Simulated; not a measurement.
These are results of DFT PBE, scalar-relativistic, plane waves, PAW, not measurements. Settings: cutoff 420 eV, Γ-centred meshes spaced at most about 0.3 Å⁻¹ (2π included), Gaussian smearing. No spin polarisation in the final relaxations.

Each of these unrelaxed guesses is relaxed in cell and atoms within its symmetry. A guess keeps its type if space group and coordination stay and the shape of the cell changes little (axis ratios within about 15 %, angles within 6°); the volume may change.

1. AlBAs2

```
CELL_PARAMETERS angstrom
3.68254 0.00000 0.00000
-1.84127 3.18918 0.00000
0.00000 0.00000 6.05214
ATOMIC_POSITIONS crystal
Al 0.66667 0.33333 0.50068
B 0.33333 0.66667 0.00068
As 0.33333 0.66667 0.37532
As 0.66667 0.33333 0.87532
```

2. MgBe2SeO2

```
CELL_PARAMETERS angstrom
-1.85146 1.85146 4.98150
1.85146 -1.85146 4.98150
1.85146 1.85146 -4.98150
ATOMIC_POSITIONS crystal
Mg 0.50000 0.50000 0.00000
Be 0.14646 0.14646 0.00000
Be 0.85354 0.85354 0.00000
Se 0.00000 0.00000 0.00000
O 0.25000 0.75000 0.50000
O 0.75000 0.25000 0.50000
```

3. MgBe2SeO2

```
CELL_PARAMETERS angstrom
-1.81004 1.81004 5.22631
1.81004 -1.81004 5.22631
1.81004 1.81004 -5.22631
ATOMIC_POSITIONS crystal
Mg 0.00000 0.00000 0.00000
Be 0.75000 0.25000 0.50000
Be 0.25000 0.75000 0.50000
Se 0.50000 0.50000 0.00000
O 0.35511 0.35511 0.00000
O 0.64489 0.64489 0.00000
```

Task: Which keep their type?

Result: Guess 1 keeps its type.

```
guess  kept  start group  end group  V start (Å³/atom)  V end  b/a and c/a, end over start  nearest neighbours start  nearest neighbours end
    1   yes         P3m1       P3m1               17.8   18.6                   1.00, 1.03           Al 4, As 4, B 4         Al 4, As 4, B 4
    2    no       I4/mmm     I4/mmm               11.4   16.4                   1.00, 1.74    Be 1, Mg 12, O 4, Se 2   Be 4, Mg 4, O 4, Se 4
    3    no       I4/mmm     I4/mmm               11.4   11.8                   1.00, 1.21     Be 4, Mg 4, O 1, Se 2   Be 4, Mg 6, O 4, Se 4
```

Neighbours count within 15 % of an atom's shortest distance; end groups are read at 0.02 Å (0.05 Å in metals).

No dispersion correction is applied, so the spacing and binding between layers, chains or molecules are poorly described (MgBe2SeO2 I4/mmm at 16.4 Å³/atom). Cells relaxed within their symmetry can be saddle points.

Time and hardware: 3 of the runs behind this (PBE cell relaxation; inputs of 4 to 6 atoms) took 28 to 56 s of wall time each, on one thread of Intel Xeon 6975P-C (Granite Rapids) or Intel Xeon Platinum 8259CL (Skylake/Cascade Lake). Launch command: `dft run input.yaml --threads 1 --pin off --max-ram 2560MiB --backend cpu --events-out ev --progress --plain --runs-dir out`. The hosts were shared with other jobs. The program was a development build.
